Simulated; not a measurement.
# LaPb3 (AuCu3 type): zero-pressure volume and bulk modulus with r²SCAN + rVV10

What volume and stiffness does r²SCAN + rVV10 give for LaPb3 (AuCu3 type)?

Program: an electronic-structure code. Level of theory: DFT r²SCAN + rVV10, scalar-relativistic, plane waves, PAW. These are calculated values, not measurements.

1 further run of the same task is left out (set aside as unsound or not needed).

### Step 1. The structure to begin with

The structure is cubic, space group Pm-3m (No. 221). The conventional cell has a = 4.906 Å, b = 4.906 Å, c = 4.906 Å, α = 90.00°, β = 90.00°, γ = 90.00°. La (site symmetry m-3m) has 12 Pb at 3.47 Å as nearest neighbours. Around Pb (site symmetry 4/mmm) lie 4 La at 3.47 Å and 8 Pb at 3.47 Å.

Structure file:

```
La Pb
1.0
     4.90600    0.00000    0.00000
     0.00000    4.90600    0.00000
     0.00000    0.00000    4.90600
La Pb
1 3
Cartesian
  0.0000 0.0000 0.0000
  0.0000 2.4530 2.4530
  2.4530 2.4530 0.0000
  2.4530 0.0000 2.4530
```

An earlier run on this cell at PBE gave 2.26 GPa at 29.520 Å³/atom (6×6×6 mesh), metallic.

### Step 2. At the given cell

Input file input.yaml:

```yaml
crystal:
  lattice:
    - [4.9059984847, 0.0, 0.0]
    - [0.0, 4.9059984847, 0.0]
    - [0.0, 0.0, 4.9059984847]
  atoms:
    - { symbol: La, position: [0.0, 0.0, 0.0] }
    - { symbol: Pb, position: [0.0, 0.5, 0.5] }
    - { symbol: Pb, position: [0.5, 0.5, 0.0] }
    - { symbol: Pb, position: [0.5, 0.0, 0.5] }
basis:
  ecutwfc: 500
  ecutrho_ratio: 4
kpoints:
  mp_grid: { grid: [6, 6, 6] }
hamiltonian:
  xc: r2scan
  dispersion: rvv10
scf:
  occupations: { method: gaussian, width: 0.05 }
output:
  forces: true
  stress: true
  eigenvalues: true
```

Started as:

```sh
> dft run input.yaml --threads 4 --pin off --max-ram 6144MiB --backend cpu --events-out ev --progress --plain --runs-dir out
```

The runs that follow: A step to a new volume; Volume × 0.98 of the new zero; Volume × 1.02 of the new zero; Volume × 0.96 of the new zero; Volume × 1.04 of the new zero.

Q: Predict the outcome of this session. Wanted: V0; B0; gap on the mesh.

**Answer**, as computed:

| quantity | value |
| --- | --- |
| V0 | 29.646 Å³/atom |
| B0 | 56 GPa |
| gap on the mesh | none (metal) |
| time in all | 31 s |

In words: r²SCAN + rVV10 puts the minimum at 29.65 Å³/atom, +0.4 % from the cell given, which stood at 2.3 GPa under PBE, with a bulk modulus of 56 GPa. Spin–orbit coupling is left out, though the cell holds Pb; in elements this heavy it can shift levels and gaps by tenths of an eV.

Run times: 7 of the runs behind this (inputs of 4 atoms) took 1.4 to 5.8 s of wall time each (median 5 s), on 4 threads of Arm Neoverse V1. Among them: PBE single point, 1.4 s. The hosts were shared with other jobs. The program was a development build.
